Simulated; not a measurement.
# LuSb, relaxed from a wurtzite start to space group P6_3/mmc (read at 0.02 Å)

Computed with an electronic-structure code (plane waves, PAW, 420 eV cutoff): PBEsol, scalar-relativistic, no spin polarisation, Γ-centred 8×8×6 mesh, 0.05 eV Gaussian smearing. The datasets are the program's generated set soft_2.

```
CELL_PARAMETERS angstrom
5.11084 0.00000 0.00000
-2.55542 4.42612 0.00000
0.00000 0.00000 5.93593
ATOMIC_POSITIONS crystal
Lu 0.66667 0.33333 0.06260
Lu 0.33333 0.66667 0.56260
Sb 0.66667 0.33333 0.56260
Sb 0.33333 0.66667 0.06260
```

This is a trial structure: such lanthanide and actinide compounds mostly take the rock-salt structure.

The cell above was scaled in volume, and shape and atoms were relaxed at each volume within its symmetry. Energies are counted from the cell above.

```
V (Å³/atom)  ΔE (meV/atom)  P from the stress (GPa)
     32.227           9.11                     2.26
     32.898           2.20                     1.06
     33.569           0.00                     0.00
     34.241           2.07                    -0.96
     34.912           7.99                    -1.84
```

**Question.** Do the energies and the pressures agree? Compare −ΔE/ΔV between neighbouring points (1 meV/Å³ = 0.1602 GPa) with the mean of their pressures.

**Answer.** 
| interval (Å³/atom) | −ΔE/ΔV (GPa) | mean P (GPa) |
| --- | --- | --- |
| 32.23 to 32.90 | 1.6 | 1.7 |
| 32.90 to 33.57 | 0.5 | 0.5 |
| 33.57 to 34.24 | -0.5 | -0.5 |
| 34.24 to 34.91 | -1.4 | -1.4 |
They differ by 0.01 GPa at most.

**Question.** What do the two routes give for V0, B0 and B0′?

**Answer.** A third-order Birch–Murnaghan fit of the energies: V0 = 33.57 Å³/atom, B0 = 51 GPa, B0′ = 4.0. A polynomial of P in ln V, with B = −dP/d ln V at P = 0: V0 = 33.57 Å³/atom, B0 = 50 GPa, B0′ = 4.1.

B0·V0 = 50.8 GPa × 33.57 Å³ = 10.65 eV/atom sets the scale: near the minimum ΔE ≈ ½ B0 V0 x², with x = V/V0 − 1, and a pressure of 0.5 GPa squeezes the volume by about 1 %. At the ends of the curve: x = −4.0 % predicts 8.5 meV/atom and the run gives 9.1; x = +4.0 % predicts 8.5 meV/atom and the run gives 8.0. The lopsidedness is anharmonic: atoms resist being pushed together more than being pulled apart.

For elements this heavy, spin–orbit coupling would shift levels and gaps; it isn't included here. The run is a metal.

Wall time of the runs with 4 atoms in the input, where recorded: PBEsol fixed-volume relaxation (4 runs), 20 to 28 s each; PBEsol single point, 42 s. They ran on 4 threads (processor not recorded). Each time covers all that its run computed. The program was a development build.
